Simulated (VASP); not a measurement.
# MgF2 in VASP: relaxing the cell with several functionals

Cell and atoms of MgF2 in the fluorite structure are relaxed with PBE, PBEsol and LDA. The results are then set beside those of the unnamed code from the same starts. This is a trial cell built on a prototype, not taken from a measured structure, and it needn't be the compound's ground state.

Program: VASP 6.6.1. PAW datasets, plane waves, zero pressure. Note: simulated data, non-magnetic, for a generated structure that need not be the stable one.

### 1 Starting point

The symmetry is Fm-3m (No. 225, cubic); a = 4.449 Å in the conventional setting, 7.34 Å³ an atom. Near Mg stand 8 F at 1.93 Å; near F stand 4 Mg at 1.93 Å.

The structure in full:

Space group Fm-3m (No. 225). a = 4.449 Å, b = 4.449 Å, c = 4.449 Å, α = 90.00°, β = 90.00°, γ = 90.00°
```csv
atom,site,symmetry,x,y,z
Mg,4a,m-3m,0.0000,0.0000,0.0000
F,8c,-43m,0.2500,0.7500,0.7500
```

### 2 Relaxation with PBE

INCAR

```
ENCUT = 600.000000
SIGMA = 0.020000
EDIFF = 1.00e-07
EDIFFG = -5.00e-03
GGA = PE
PREC = Accurate
IBRION = 2
ISIF = 3
ISMEAR = -1
NBANDS = 15
NELM = 120
NSW = 40
LASPH = .TRUE.
LCHARG = .FALSE.
LWAVE = .FALSE.
LREAL = .FALSE.
```

KPOINTS

```
KPOINTS created by Atomic Simulation Environment
0
Gamma
10 10 10
0 0 0
```

POSCAR

```
Mg F
 1.0000000000000000
     0.0000000000000000    2.2245811400000002    2.2245811400000002
     2.2245811400000002    0.0000000000000000    2.2245811400000002
     2.2245811400000002    2.2245811400000002    0.0000000000000000
 Mg  F
   1   2
Cartesian
  0.0000000000000000  0.0000000000000000  0.0000000000000000
  1.1122905700000001  1.1122905700000001  1.1122905700000001
  3.3368717100000005  3.3368717100000005  3.3368717100000005
```

The run uses the recommended PBE PAW datasets (16 valence electrons a neutral cell).

Command:

```sh
$ mpirun -np 1 vasp_std
```

After this run come: Relaxing with PBEsol; LDA: cell and atoms.

**Question.** What will these runs give? Wanted: for each run, a; volume; space group; the unnamed code: volume.

**Answer**, as computed:

| level | a (Å) | volume (Å³/atom) | space group | unnamed code: volume (Å³/atom) |
| --- | --- | --- | --- | --- |
| PBE | 4.982 | 10.304 | Fm-3m | 10.408 |
| PBEsol | 4.922 | 9.938 | Fm-3m | 10.030 |
| LDA | 4.815 | 9.305 | Fm-3m | 9.539 |

The PBE run changed the volume by +40.4 % from its own start of 7.34 Å³/atom. The volume spreads over 10.7 %, from LDA to PBE. LDA's volume lies 9.7 % below PBE's. The two programs differ by at most 2.52 % in volume, much less than the spread of the functionals. Datasets and cutoffs are each program's own. VASP's cell holds 16 valence electrons and the unnamed code's 24. LDA means the Perdew–Zunger form in VASP and the Perdew–Wang form in the unnamed code.

Wall times with 3 atoms in the input: PBEsol relaxation, 24 s; LDA relaxation, 26 s; PBE relaxation, 43 s. They ran on one MPI rank of Intel Xeon Platinum 8488C. This isn't a like-for-like benchmark. The hosts were shared with other jobs.
